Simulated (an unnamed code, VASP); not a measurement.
**One calculation of Cu3O, two programs**

Contents of INCAR:

```
  ALGO = Normal
  EDIFF = 1E-6
  EDIFFG = -0.01
  ENCUT = 600
  GGA = PE
  IBRION = 2
  ISIF = 3
  ISMEAR = 0
  LASPH = T
  LCHARG = F
  LREAL = F
  LWAVE = F
  NELM = 60
  NSW = 100
  PREC = Accurate
  SIGMA = 0.1
```

The input KPOINTS:

```
k-points
0
Gamma
  14 14 14
```

File POSCAR:

```
Cu3O
1.0
   -2.3153495095      2.3153495095      2.3153495095
    2.3153495095     -2.3153495095      2.3153495095
    2.3153495095      2.3153495095     -2.3153495095
Cu O
3 1
Direct
    0.0000000000      0.5000000000      0.5000000000
    0.5000000000      0.0000000000      0.5000000000
    0.5000000000      0.5000000000      0.0000000000
    0.0000000000      0.0000000000      0.0000000000
```

Input for the unnamed code:

```yaml
crystal:
  lattice:
    - [-2.3153495095, 2.3153495095, 2.3153495095]
    - [2.3153495095, -2.3153495095, 2.3153495095]
    - [2.3153495095, 2.3153495095, -2.3153495095]
  atoms:
    - { symbol: Cu, position: [0.0, 0.5, 0.5] }
    - { symbol: Cu, position: [0.5, 0.0, 0.5] }
    - { symbol: Cu, position: [0.5, 0.5, 0.0] }
    - { symbol: O, position: [0.0, 0.0, 0.0] }
basis:
  ecutwfc: 420
kpoints:
  mp_grid: { grid: [14, 14, 14] }
hamiltonian:
  xc: pbe
scf:
  occupations: { method: gaussian, width: 0.1 }
output:
  forces: true
  stress: true
  eigenvalues: true
  write_density: true
  write_potential: true
  elf: true
  volumetric_format: npy
relax:
  adjacent_minimum: "off"
  f_tol: 0.01
  max_steps: 80
  cell: { stress_tol: 0.05 }
```

Alike in both runs: task relaxation of cell and atoms; functional PBE; k mesh 14 × 14 × 14; occupations gaussian, width 0.1 eV; no spin polarisation.

|  | VASP | unnamed code |
| --- | --- | --- |
| version | VASP 6.6.1 | unnamed code |
| potentials or method | VASP PAW PBE potentials, release 64 (Cu, O) | scalar-relativistic, plane waves, PAW |
| plane-wave cutoff (eV) | 600 | 420 |
| valence electrons in the cell | 39 | 63 |

```csv
,VASP,unnamed code,unnamed code less VASP
"gap on the k mesh at the Fermi level, each at its own relaxed structure (eV)",none,none,-
relaxed volume (Å³/atom),12.43,12.41,-0.022
relaxed cell length with the largest relative difference (Å),4.013,4.010,-0.0023
```

A gap of «none» marks a metal or a gap that the smearing closes. The two sets of potentials don't hold the same shells in valence.

Caveats: an odd number of electrons without spin polarisation forces a metal; a magnetic or distorted state may lie lower; the run has no spin polarisation; semilocal functionals often make such compounds metallic where correlation or magnetic order opens a gap, which also shifts bond lengths.

How long it took:

- unnamed code: 24 s of wall time on 1 thread of an Arm Neoverse V2, started by `dft run input.yaml --threads 1 --pin off --max-ram 2560MiB --backend cpu --events-out ev --progress --plain --runs-dir out`.

Each time is that of a single run on a shared host, so it is rough. The unnamed code's time covers its whole relaxation, of 2 steps. The unnamed code was a development build. These times show the scale of the cost.
